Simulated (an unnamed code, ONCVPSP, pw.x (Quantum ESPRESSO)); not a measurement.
## Equation-of-state test of one ONCV potential (tungsten)

```json
{
 "Element": "W (Z = 74)",
 "Generator": "ONCVPSP 4.0.1.1 (patched build)",
 "Type": "optimised norm-conserving Vanderbilt (ONCV)",
 "Functional": "PBE",
 "Relativity": "scalar-relativistic",
 "Frozen core": "[Kr] 4d10 4f14",
 "Valence charge": "14",
 "Reference configuration": "5s2 5p6 5d4 6s2",
 "Partial waves": "5s+6s: rc 1.45 bohr, ncon 4, nbas 9, qcut 7.6 1/bohr, 2 projectors; 5p: rc 2.02 bohr, ncon 4, nbas 8, qcut 6.9 1/bohr, 2 projectors, debl 3 Ha; 5d: rc 2.50 bohr, ncon 4, nbas 8, qcut 7.4 1/bohr, 2 projectors, debl 3.9 Ha",
 "Local potential": "polynomial inside 1.30 bohr (lpopt 3, dvloc0 3 Ha)",
 "Core correction": "none"
}
```

Atomic tests: cutoffs needed: 24 Ha and 27 Ha (the cutoffs (Ha) at which the residual kinetic energy of the hardest occupied pseudo-wave falls to 1 and 0.1 mHa per electron); ghost test: no bound ghost flagged; no localised positive-energy state flagged; largest excitation error: +2.8 meV (all-electron minus pseudo) for 5s2 5p6 5d3 6s0, out of 4 test configurations.

Crystal test: sc W in pw.x 7.5, no spin, 12³ k-points, Fermi–Dirac smearing 0.01 Ry, cutoffs 65/260 Ry. The reference is all-electron LAPW (unnamed code) with the same functional, mesh and smearing; V0 and B0 come from Birch–Murnaghan fits to the pressures at five volumes. Errors are pseudo minus all-electron; Δ is the rms difference of the E(V) curves that follow from these fits, minima aligned, over ±6 % about the mean V0. Mesh and smearing are coarse, so the numbers serve the comparison and aren't converged zero-temperature values; the lattice is a test structure that the element need not adopt.

```
V (Å³/atom)  P all-electron (GPa)  P pseudo (GPa)
     17.612                  9.79            7.27
     18.076                  3.46            1.20
     18.539                 -2.09           -4.12
     19.002                 -6.95           -8.77
     19.466                -11.21          -12.86
```

All-electron: a0 = 2.638 Å (V0 = 18.36 Å³/atom), B0 = 216.4 GPa.

Pseudopotential: mean pressure error (GPa): -2.06; a0 (Å): 2.629; a0 error (%): -0.33; B0 error (%): -0.1; Δ (meV/atom): 8.7.

Question: At the middle volume, how do free energy and pressure move when the wave cutoff is lowered (ecutrho kept at four times it)?

Answer:

```
cutoff (Ry)  shift of F (meV/atom)  shift of P (GPa)
         29                +3422.1            -93.56
         39                 +517.9            -25.14
         52                  +13.6             -1.53
```

The run at the middle volume (84 k-points, 8 iterations) took about 19 s on one core of a shared host (Neoverse-N1, 64 threads, 124 GiB, load 49).
